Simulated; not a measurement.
RaSi in the CrB-type structure

Computed with an electronic-structure code (plane waves, PAW, 600 eV cutoff): PBE, scalar-relativistic, no spin polarisation, Γ-centred 8×8×8 mesh, 0.05 eV Gaussian smearing; PAW files: the program's generated set soft_2.

```yaml
crystal:
  lattice:
    - [2.58763, -6.25380, 0.00000]
    - [2.58763, 6.25380, 0.00000]
    - [0.00000, 0.00000, 4.20622]
  atoms:
    - { symbol: Ra, position: [0.85950, 0.14050, 0.25000] }
    - { symbol: Ra, position: [0.14050, 0.85950, 0.75000] }
    - { symbol: Si, position: [0.55596, 0.44404, 0.25000] }
    - { symbol: Si, position: [0.44404, 0.55596, 0.75000] }
```

The start was a prototype's sites filled with these elements, not a measured cell.

The geometry was relaxed with PBE and stays fixed; the gap of the first row includes a band path, the others are on their meshes. A negative pressure means that the level wants a smaller cell.

```
level  k-mesh  gap (eV)  P (GPa)  rough cost (core-min)
  PBE   8×8×8     metal      0.0                      –
```

Question: What do the gap and the pressure become under PBEsol (8×8×8)?

Answer: Gap zero (metallic), pressure -1.6 GPa; cost roughly 60 core-seconds.

Question: And under r²SCAN (8×8×8): gap, pressure?

Answer: Gap zero (metallic), pressure 0.1 GPa; cost roughly 100 core-seconds.

Question: Give the gap and the pressure for PBE with spin–orbit coupling (8×8×8).

Answer: Gap zero (metallic), pressure -0.2 GPa; cost roughly 7 core-minutes.

Question: Give the gap and the pressure for LDA (8×8×8).

Answer: Gap zero (metallic), pressure -2.6 GPa; cost roughly 50 core-seconds.

**Why the levels differ.**

To first order a pressure P at this geometry moves the equilibrium volume by ΔV/V ≈ P/B0, with B0 = 27 GPa from PBE's equation of state: PBE with spin–orbit coupling −0.16/27.0 = −0.6 %, about 33.8 Å³/atom; PBEsol −1.65/27.0 = −6.1 %, about 32.0 Å³/atom; LDA −2.57/27.0 = −9.5 %, about 30.8 Å³/atom (from 34.03). These are estimates, not relaxations, and those over 6 % overshoot where the cell shrinks, since it stiffens.

The pressures rise from LDA over PBEsol to PBE. The gradient terms favour an uneven density and so weaken the binding; PBEsol's are smaller than PBE's, and LDA has none.

Pressures are a third of the stress tensor's trace; costs are rough, on shared cores.
